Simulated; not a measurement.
Space group P4/mmm (No. 123). a = 4.023 Å, b = 4.023 Å, c = 10.314 Å, α = 90.00°, β = 90.00°, γ = 90.00°
```csv
atom,site,symmetry,x,y,z
Zn,1c,4/mmm,0.5000,0.5000,0.0000
Te,2g,4mm,0.0000,0.0000,0.2422
Te,1d,4/mmm,0.5000,0.5000,0.5000
P,2h,4mm,0.5000,0.5000,0.7740
Pt,1b,4/mmm,0.0000,0.0000,0.5000
```

Equation of state of this ZnTe₃P₂Pt structure (not necessarily the ground state), with shape and atoms relaxed at each volume where symmetry leaves them free. It has no gap at any of these volumes. These are results of DFT PBE, scalar-relativistic, plane waves, PAW, not measurements.

Settings: cutoff 420 eV, Γ-centred mesh 8×8×4 on the computed 7-atom cell, Gaussian smearing of 0.10 eV; no spin polarisation.

```
V (Å³/atom)  E − E(largest V) (meV/atom)  P (GPa)
     20.987                        45.73    10.49
     21.702                         6.62     7.12
     22.418                       -18.67     4.31
     23.133                       -32.50     1.97
     23.849                       -36.69     0.01
     24.564                       -32.77    -1.61
     25.280                       -22.33    -2.96
     26.233                         0.00    -4.46
```

**Question.** Fit a third-order Birch–Murnaghan equation, E = E0 + (9V0B0/16)·[(x − 1)³B0' + (x − 1)²(6 − 4x)] with x = (V0/V)^(2/3), to E(V).

**Answer.** V0 = 23.84 Å³/atom, B0 = 60 GPa, B0' = 5.1.

Spin-orbit coupling is left out, which matters for the bands of heavy elements.

The cell was found from a structure generator's guess, not taken from experiment.

Of two of the runs behind this (PBE cell relaxation; inputs of 7 atoms), the shorter needed 1.9 min of wall time and the longer 5.1 min, on one thread of Intel Xeon at 2.5 GHz (Skylake/Cascade Lake). Launch command: `dft run input.yaml --threads 1 --pin off --max-ram 2560MiB --backend cpu --events-out ev --progress --plain --runs-dir out`. The hosts were shared, so the times are rough. The program was a development build.
